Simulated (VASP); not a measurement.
# Re (an interface model) in VASP: single point with PBEsol

Aim: the single point of Re (an interface model) with PBEsol.

Program: VASP 6.6.1. These are calculated values, not measurements. Logs are shortened: lines on timing, memory, paths and dates and some standing lists are left out, and cuts for length are marked.

### Step 1. Starting point

The cell holds a interface, 8 atoms: a = 2.752 Å, b = 2.752 Å, c = 17.751 Å, α = 90.00°, β = 90.00°, γ = 120.00°.

The cell was built by a generator and needn't be a form met in nature.

### Step 2. Single point, PBEsol

File INCAR:

```
SYSTEM = Re
PREC = Accurate ; ENCUT = 520
EDIFF = 1E-7 ; ISMEAR = 1
SIGMA = 0.1 ; LREAL = .False.
LASPH = .True. ; NELM = 60
ALGO = Normal ; ISIF = 2
LWAVE = .False. ; LCHARG = .False.
GGA = PS ; NBANDS = 38
KPAR = 2
```

File KPOINTS:

```
regular mesh
0
Gamma
  19 19 5
  0 0 0
```

File POSCAR:

```
Re                                      
1.0
    2.7524278400      0.0000000000      0.0000000000
   -1.3762139200      2.3836724200      0.0000000000
    0.0000000000      0.0000000000     17.7511650800
  Re            
     8
Direct
     0.0000000000000000    0.0000000000000000    0.0000000000000000
     0.3333330000000032    0.6666669999999968    0.1250000000000000
     0.0000000000000000    0.0000000000000000    0.2500000000000000
     0.3333330000000032    0.6666669999999968    0.3750000000000000
     0.6666669999999968    0.3333330000000032    0.5000000000000000
     0.3333330000000032    0.6666669999999968    0.6250000000000000
     0.6666669999999968    0.3333330000000032    0.7500000000000000
     0.3333330000000032    0.6666669999999968    0.8750000000000000
```

Potentials or basis: VASP PAW PBE potentials, release 64 (Re).

Run with:

```
> cat potpaw_PBE.64/Re/POTCAR > POTCAR
> mpirun -np 2 vasp_std > vasp.out
```

OUTCAR:

```text
SYSTEM = Re
   PREC = Accurate
   ENCUT = 520
   EDIFF = 1E-7
   ISMEAR = 1
   LREAL = .False.
   LASPH = .True.
   NELM = 60
   ISIF = 2
   GGA = PS

 ion  position               nearest neighbor table
   1  0.000  0.000  0.000-   2 2.73   8 2.73   2 2.73   8 2.73   2 2.73   8 2.73
   2  0.333  0.667  0.125-   1 2.73   3 2.73   1 2.73   3 2.73   1 2.73   3 2.73
   3  0.000  0.000  0.250-   2 2.73   4 2.73   2 2.73   4 2.73   2 2.73   4 2.73
   4  0.333  0.667  0.375-   5 2.73   3 2.73   5 2.73   3 2.73   3 2.73   5 2.73
   5  0.667  0.333  0.500-   4 2.73   6 2.73   4 2.73   6 2.73   4 2.73   6 2.73
   6  0.333  0.667  0.625-   5 2.73   7 2.73   5 2.73   7 2.73   5 2.73   7 2.73
   7  0.667  0.333  0.750-   6 2.73   8 2.73   6 2.73   8 2.73   6 2.73   8 2.73
   8  0.333  0.667  0.875-   7 2.73   1 2.73   7 2.73   1 2.73   1 2.73   7 2.73

  LATTYP: Found a hexagonal cell.
 ALAT       =     2.7524278400
 C/A-ratio  =     6.4492753714

  Lattice vectors:

 A1 = (   2.7524278400,   0.0000000000,   0.0000000000)
 A2 = (  -1.3762139200,   2.3836724200,   0.0000000000)
 A3 = (   0.0000000000,   0.0000000000,  17.7511650800)

Analysis of symmetry for initial positions (statically):
=====================================================================
 Subroutine PRICEL returns:
 Original cell was already a primitive cell.

 Routine SETGRP: Setting up the symmetry group for a
 hexagonal supercell.

 Subroutine GETGRP returns: Found 24 space group operations
 (whereof  6 operations were pure point group operations)
 out of a pool of 24 trial point group operations.

The static configuration has the point symmetry C_3v.
 The point group associated with its full space group is D_6h.

Analysis of symmetry for dynamics (positions and initial velocities):
=====================================================================
 Subroutine PRICEL returns:
 Original cell was already a primitive cell.

 Routine SETGRP: Setting up the symmetry group for a
 hexagonal supercell.

 Subroutine GETGRP returns: Found 24 space group operations
 (whereof  6 operations were pure point group operations)
 out of a pool of 24 trial point group operations.

The dynamic configuration has the point symmetry C_3v.
 The point group associated with its full space group is D_6h.

 Subroutine INISYM returns: Found 24 space group operations
 (whereof  6 operations are pure point group operations),
 and found     1 'primitive' translations

----------------------------------------------------------------------------------------

                                     Primitive cell

  volume of cell :     116.4634

  direct lattice vectors                    reciprocal lattice vectors
     2.752427840  0.000000000  0.000000000     0.363315610  0.209760366  0.000000000
    -1.376213920  2.383672420  0.000000000     0.000000000  0.419520733  0.000000000
     0.000000000  0.000000000 17.751165080     0.000000000  0.000000000  0.056334330

  length of vectors
     2.752427840  2.752427830 17.751165080     0.419520731  0.419520733  0.056334330

  position of ions in fractional coordinates (direct lattice)
     0.000000000  0.000000000  0.000000000
     0.333333000  0.666667000  0.125000000
     0.000000000  0.000000000  0.250000000
     0.333333000  0.666667000  0.375000000
     0.666667000  0.333333000  0.500000000
     0.333333000  0.666667000  0.625000000
     0.666667000  0.333333000  0.750000000
     0.333333000  0.666667000  0.875000000

  ion indices of the primitive-cell ions
   primitive index   ion index
                 1           1
                 2           2
                 3           3
                 4           4
                 5           5
                 6           6
                 7           7
                 8           8

----------------------------------------------------------------------------------------

 KPOINTS: regular mesh

Automatic generation of k-mesh.
 Grid dimensions read from file:
 generate k-points for:   19   19    5

 Generating k-lattice:

  Cartesian coordinates                     Fractional coordinates (reciprocal lattice)
     0.019121874  0.011040019  0.000000000     0.052631579  0.000000000  0.000000000
     0.000000000  0.022080039  0.000000000     0.000000000  0.052631579  0.000000000
     0.000000000  0.000000000  0.011266866     0.000000000  0.000000000  0.200000000

  Length of vectors
     0.022080038  0.022080039  0.011266866

  Shift w.r.t. Gamma in fractional coordinates (k-lattice)
     0.000000000  0.000000000  0.000000000

 Subroutine IBZKPT returns following result:
 ===========================================

 Found    120 irreducible k-points:

 Following reciprocal coordinates:
            Coordinates               Weight
  0.000000  0.000000  0.000000      1.000000
  0.052632  0.000000  0.000000      6.000000
  0.105263  0.000000  0.000000      6.000000
  0.157895 -0.000000  0.000000      6.000000
  0.210526  0.000000  0.000000      6.000000
  0.263158  0.000000  0.000000      6.000000
[... 16 lines left out ...]
  0.263158  0.105263  0.000000     12.000000
  0.315789  0.105263  0.000000     12.000000
 [... further k-points ...]
   k-points           NKPTS =    120   k-points in BZ     NKDIM =    120   number of bands    NBANDS=     38
   number of dos      NEDOS =    301   number of ions     NIONS =      8
   total plane-waves  NPLWV =  56000
   dimension x,y,z NGX =    20 NGY =   20 NGZ =  140
   dimension x,y,z NGXF=    40 NGYF=   40 NGZF=  280
   ions per type =               8
   NGX,Y,Z   is equivalent  to a cutoff of  12.08, 12.08, 13.11 a.u.
   NGXF,Y,Z  is equivalent  to a cutoff of  24.16, 24.16, 26.22 a.u.
 SYSTEM =  Re
   PREC   = accura    normal or accurate (medium, high low for compatibility)
   ISTART =      0    job   : 0-new  1-cont  2-samecut
   ICHARG =      2    charge: 1-file 2-atom 10-const
   ISPIN  =      1    spin polarized calculation?
   LNONCOLLINEAR =      F non collinear calculations
   LSORBIT =      F    spin-orbit coupling
   LASPH  =      T    aspherical Exc in radial PAW
   ENCUT  =  520.0 eV  38.22 Ry    6.18 a.u.   5.12  5.12 33.01*2*pi/ulx,y,z
   NELM   =     60;   NELMIN=  2; NELMDL= -5     # of ELM steps
   EDIFF  = 0.1E-06   stopping-criterion for ELM
   LREAL  =      F    real-space projection
   EDIFFG = 0.1E-05   stopping-criterion for IOM
   NSW    =      0    number of steps for IOM
   IBRION =     -1    ionic relax: 0-MD 1-quasi-New 2-CG
   NFREE  =      0    steps in history (QN), initial steepest desc. (CG)
   ISIF   =      2    stress and relaxation
   ISYM   =      2    0-nonsym 1-usesym 2-fastsym
   POTIM  = 0.5000    time-step for ionic-motion
   TEBEG  =    0.0;   TEEND  =   0.0 temperature during run
   PSTRESS=    0.0 pullay stress
   NELECT =      56.0000    total number of electrons
   NUPDOWN=      -1.0000    fix difference up-down
   EMIN   =  10.00;   EMAX   =-10.00  energy-range for DOS
   EFERMI =   0.00;   METHOD = LEGACY
   ISMEAR =     1;   SIGMA  =   0.10  broadening in eV -4-tet -1-fermi 0-gaus
   EFERMI_NEDOS =   21; number of points for ismear=-14 and -15
   IALGO  =     38    algorithm
   IMIX   =      4    mixing-type and parameters
     AMIX     =   0.40;   BMIX     =  1.00
     AMIX_MAG =   1.60;   BMIX_MAG =  1.00
  volume/ion in A,a.u.               =      14.56        98.24
  Fermi-wavevector in a.u.,A,eV,Ry     =   1.282550  2.423668 22.380700  1.644935
  Thomas-Fermi vector in A             =   2.414855
   LORBIT       =      0    0 simple, 1 ext, 2 COOP (PROOUT), +10 PAW based schemes
   GGA     = PS    functional components
   LHFCALC =     F    Hartree Fock is set to
   AEXX    =    0.0000 exact exchange contribution
   IVDW    =     0    specifies the selected vdW correction
   LEPSILON=     F    determine dielectric tensor
   LRPA    =     F    only Hartree local field effects (RPA)
 non-spin polarized calculation
 Methfessel and Paxton  Order N= 1 SIGMA  =   0.10
  energy-cutoff  :      520.00
  volume of cell :      116.46
 maximum number of plane-waves:      3156
   NGX = 11   NGY = 11   NGZ = 67

 number of electron      55.9999998 magnetization

 Free energy of the ion-electron system (eV)
  ---------------------------------------------------
  ext. energy  EPLUGINS =         0.00000000
  ---------------------------------------------------
  free energy    TOTEN  =      -106.91976922 eV

  energy without entropy =     -106.92080852  energy(sigma->0) =     -106.92011565

 E-fermi :   7.9037     XC(G=0): -13.8777

 val. band max:        7.9036232317   @ k =   0.2105   0.0000   0.0000
 cond. band min:       7.9045022430   @ k =   0.3684   0.1053   0.4000
 fundamental gap:      0.0008790113
 Fermi energy:         7.9036512656

 k-point     1 :       0.0000    0.0000    0.0000
  band No.  band energies     occupation
      1      -2.1231      2.00000
      2      -1.4267      2.00000
      3      -1.3633      2.00000
      4       0.2354      2.00000
      5       0.2793      2.00000
      6       1.0993      2.00000
[... 30 lines left out ...]
     37       9.2305     -0.00000
     38       9.2312     -0.00000

 k-point     2 :       0.0526    0.0000    0.0000
  band No.  band energies     occupation
      1      -2.0076      2.00000
      2      -1.3170      2.00000
      3      -1.2538      2.00000
      4       0.3442      2.00000
      5       0.3876      2.00000
      6       1.2162      2.00000
[... 30 lines left out ...]
     37       9.1411     -0.00000
     38       9.1543     -0.00000

 k-point     3 :       0.1053    0.0000    0.0000
  band No.  band energies     occupation
      1      -1.6702      2.00000
      2      -0.9996      2.00000
      3      -0.9369      2.00000
      4       0.6523      2.00000
      5       0.6937      2.00000
      6       1.5507      2.00000
[... 30 lines left out ...]
     37       8.9867     -0.00000
     38       8.9954     -0.00000

 k-point     4 :       0.1579   -0.0000    0.0000
  band No.  band energies     occupation
      1      -1.1387      2.00000
      2      -0.5119      2.00000
      3      -0.4503      2.00000
      4       1.0940      2.00000
      5       1.1310      2.00000
      6       2.0054      2.00000
[... 30 lines left out ...]
     37       8.9102     -0.00000
     38       8.9120     -0.00000
[... 703 lines left out ...]
      4       2.0044      2.00000
      5       2.0326      2.00000
      6       2.9090      2.00000
[... 30 lines left out ...]
     37       9.8502     -0.00000
     38      10.1935      0.00000

 k-point    23 :       0.2632    0.1053    0.0000
  band No.  band energies     occupation
      1       1.2389      2.00000
      2       1.3635      2.00000
      3       1.4732      2.00000
      4       1.9991      2.00000
      5       2.0812      2.00000
      6       2.7305      2.00000
[... 30 lines left out ...]
     37      10.5353      0.00000
     38      11.1035      0.00000

 k-point    24 :       0.3158    0.1053    0.0000
  band No.  band energies     occupation
      1       1.5253      2.00000
      2       1.5634      2.00000
      3       1.8359      2.00000
      4       1.9257      2.00000
      5       2.0583      2.00000
      6       2.4769      2.00000
[... 30 lines left out ...]
     37      11.2885      0.00000
     38      11.9149      0.00000

 [... further k-points ...]

------------------------ aborting loop because EDIFF is reached ----------------------------------------

  FORCE on cell =-STRESS in cart. coord.  units (eV):
  Direction    XX          YY          ZZ          XY          YZ          ZX
  --------------------------------------------------------------------------------------
  -------------------------------------------------------------------------------------
  Total       -0.1502765     -0.1502765     -0.0296510      0.0000000      0.0000000      0.0000000
  in kB       -2.0673413     -2.0673413     -0.4079059      0.0000000      0.0000000      0.0000000
  external PRESSURE =      -1.5141962 kB  Pullay stress =       0.0000000 kB

 VOLUME and BASIS-vectors are now :
 -----------------------------------------------------------------------------
  energy-cutoff  :      520.00
  volume of cell :      116.46
      direct lattice vectors                 reciprocal lattice vectors
     2.752427840  0.000000000  0.000000000     0.363315610  0.209760366  0.000000000
    -1.376213920  2.383672420  0.000000000     0.000000000  0.419520733  0.000000000
     0.000000000  0.000000000 17.751165080     0.000000000  0.000000000  0.056334330

 POSITION                                       TOTAL-FORCE (eV/Angst)
 -----------------------------------------------------------------------------------
      0.00000      0.00000      0.00000        -0.000000      0.000000      0.008735
     -0.00000      1.58912      2.21890        -0.000000      0.000000     -0.000000
      0.00000      0.00000      4.43779        -0.000000      0.000000     -0.008735
     -0.00000      1.58912      6.65669        -0.000000     -0.000000      0.000000
      1.37622      0.79456      8.87558         0.000000     -0.000000      0.008735
     -0.00000      1.58912     11.09448         0.000000     -0.000000      0.000000
      1.37622      0.79456     13.31337         0.000000     -0.000000     -0.008735
     -0.00000      1.58912     15.53227         0.000000     -0.000000     -0.000000
 -----------------------------------------------------------------------------------
    total drift:                                0.000079     -0.000045      0.000000

  FREE ENERGIE OF THE ION-ELECTRON SYSTEM (eV)
  ---------------------------------------------------
  free  energy   TOTEN  =      -106.9197692176 eV

  energy  without entropy=     -106.9208085245  energy(sigma->0) =     -106.92011565
```

Run time: 5.9 min. Hardware: 2 MPI ranks of Intel Xeon Platinum 8488C (Sapphire Rapids), shared host; peak memory 0.47 GiB.

Results:

- Free energy: -106.9198 eV
- Pressure: -0.2 GPa
- Largest force: 0.009 eV/Å
- Band gap on the k mesh: none (metal or under the smearing width)

Forces on the atoms (eV/Å):
```
Re   0.000  0.000  0.009
Re   0.000  0.000  0.000
Re   0.000  0.000 -0.009
Re   0.000  0.000  0.000
Re   0.000  0.000  0.009
Re   0.000  0.000  0.000
Re   0.000  0.000 -0.009
Re   0.000  0.000  0.000
```

Levels at points of the mesh, in eV from the Fermi level:
| k point | band 26 | band 27 | band 28 | band 29 | band 30 | band 31 |
| --- | --- | --- | --- | --- | --- | --- |
| (0.00, 0.00, 0.00) | -1.08 | -1.06 | -1.06 | -1.03 | -0.99 | -0.99 |

Caveat: the PAW data sets were made with another functional, which shifts forces and pressure a little.
